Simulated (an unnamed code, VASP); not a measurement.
**Two plane-wave programs on Ni**

INCAR

```
SYSTEM = Ni
  PREC = Accurate
  ENCUT = 520
  EDIFF = 1E-6
  ISMEAR = 0
  SIGMA = 0.1
  LREAL = .False.
  LASPH = .True.
  NELM = 60
  ALGO = Normal
  ISIF = 2
  LWAVE = .False.
  LCHARG = .True.
  GGA = PE
  LELF = .True.
  LVHAR = .True.
  NBANDS = 11
```

The input KPOINTS:

```
Automatic mesh
0
Gamma
  15 15 15
  0 0 0
```

Contents of POSCAR:

```
Ni
1.0
    0.0000000000      1.7572466680      1.7572466680
    1.7572466680      0.0000000000      1.7572466680
    1.7572466680      1.7572466680      0.0000000000
Ni
1
Direct
    0.0000000000      0.0000000000      0.0000000000
```

Input for the unnamed code:

```yaml
crystal:
  lattice:
    - [0.0, 1.757246668, 1.757246668]
    - [1.757246668, 0.0, 1.757246668]
    - [1.757246668, 1.757246668, 0.0]
  atoms:
    - { symbol: Ni, position: [0.0, 0.0, 0.0] }
hamiltonian:
  xc: pbe
  pseudopotentials:
    kind: paw
    paw:
      Ni: "pseudopotentials/Ni.paw"
basis:
  ecutwfc: 420
  fft_grid_basis: typed
kpoints:
  mp_grid: { grid: [15, 15, 15], shift: [0, 0, 0] }
magnetization:
  spin_polarized: false
scf:
  occupations: { method: gaussian, width: 0.1 }
  lower_state_search: "off"
output:
  stress: true
```

Alike in both runs: task single point; functional PBE; k mesh 15 × 15 × 15; occupations gaussian, width 0.1 eV; no spin polarisation.

|  | VASP | unnamed code |
| --- | --- | --- |
| version | VASP 6.6.1 | unnamed code |
| potentials or method | VASP PAW PBE potentials, release 64 (Ni) | plane waves (420 eV) with PAW, scalar-relativistic |
| plane-wave cutoff (eV) | 520 | 420 |
| valence electrons in the cell | 10 | 18 |

|  | VASP | unnamed code | unnamed code less VASP |
| --- | --- | --- | --- |
| pressure (GPa) | -0.6 | -0.6 | 0.00 |

The functional is the same, so the differences come from potentials, cutoffs and numerics. The two sets of potentials don't hold the same shells in valence.

Caveats: the run has no spin polarisation. Spin polarisation is off, so any magnetic state and its effect on volume and gap are missing.

How long it took:

|  | unnamed code | VASP |
| --- | --- | --- |
| wall time | 1.6 s | not given |
| run on | 1 thread | 1 core |
| processor | Intel Xeon Platinum 8259CL (Skylake/Cascade Lake) | AMD EPYC 7R13 |
| launch command | `dft run input.yaml --threads 1 --pin off --max-ram 3584MiB --backend cpu --events-out ev --progress --plain --runs-dir out` | `mpirun -np 1 vasp_std > vasp.out` |

Each time is that of a single run on a shared host, so it is rough. A run may also have computed things that aren't shown. The unnamed code was a development build.
